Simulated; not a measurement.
CaFI (Janus 2H monolayer), relaxed with r2SCAN. In-plane lattice: a = 3.883 Å, b = 3.883 Å, γ = 120.0°; thickness between the outer nuclei 3.10 Å. Around Ca lie 3 F at 2.44 Å and 3 I at 3.10 Å; around F lie 3 Ca at 2.44 Å and 1 I at 3.10 Å; around I lie 3 Ca at 3.10 Å and 1 F at 3.10 Å.

```
CELL_PARAMETERS angstrom
3.88328 0.00000 0.00000
-1.94164 3.36302 0.00000
0.00000 0.00000 30.51679
ATOMIC_POSITIONS crystal
Ca 0.33333 0.66667 0.30762
F 0.66667 0.33333 0.33944
I 0.66667 0.33333 0.23770
```
Periodic in the plane only; c spans the vacuum.

3 runs of a plane-wave code on this cell differ in the functional (and in the settings that go with it). Levels are in eV from each run's valence top; v1 is the last filled band, c1 the first empty one.

Run A, mean stress +2.5 N/m (compression positive):
```
point      v5     v3     v1    c1     c2     c3
    Γ  -10.16  -3.31   0.00  6.20   6.91   7.95
    M  -10.12  -4.75  -1.19  9.15   9.47   9.56
    K  -10.27  -3.70  -2.06  9.50  10.49  10.63
```

Run B, mean stress 0.0 N/m (compression positive):
```
point     v5     v3     v1    c1    c2    c3
    Γ  -5.52  -2.37   0.00  2.54  3.80  4.42
    M  -5.47  -3.47  -0.87  2.74  4.50  4.72
    K  -5.59  -2.75  -1.49  3.00  4.71  4.72
```

Run C, mean stress 0.0 N/m (compression positive):
```
point     v5     v3     v1    c1    c2    c3
    Γ  -6.37  -2.60   0.00  3.53  4.81  5.28
    M  -6.31  -3.79  -0.95  4.09  5.91  6.10
    K  -6.45  -3.00  -1.63  4.43  6.19  6.24
```

Q: Match the runs to r2SCAN, PBE0, Hartree-Fock.

A: A is Hartree-Fock, B is r2SCAN, C is PBE0. In order of the gap: r2SCAN 2.54, PBE0 3.53, Hartree-Fock 6.20 eV.

Values at 0 K without nuclear motion; spin polarisation is off, and the phase may be a hypothetical one.

Spin-orbit coupling is left out, which matters wherever the heavy atoms make up the band edges.

The stress of a hybrid is loosely converged in these runs.

The meshes of the hybrids are coarse, so their gaps aren't converged to the digits shown.

Timing: 6 timed runs behind this (inputs of 3 atoms) needed 8.7 s to 3.5 min of wall time each (median 60 s), on 4 threads of Arm Neoverse V2. For example: PBE band structure, 8.7 s; r2SCAN single point, 16 s; r2SCAN relaxation, 56 s; PBE relaxation, 64 s; PBE0 single point, 3.5 min. Launch command: `dft run input.yaml --threads 4 --pin off --max-ram 5529MiB --backend cpu --events-out ev --progress --plain --runs-dir out`. Each time covers all that its run computed. The hosts were shared, and the program was a development build.
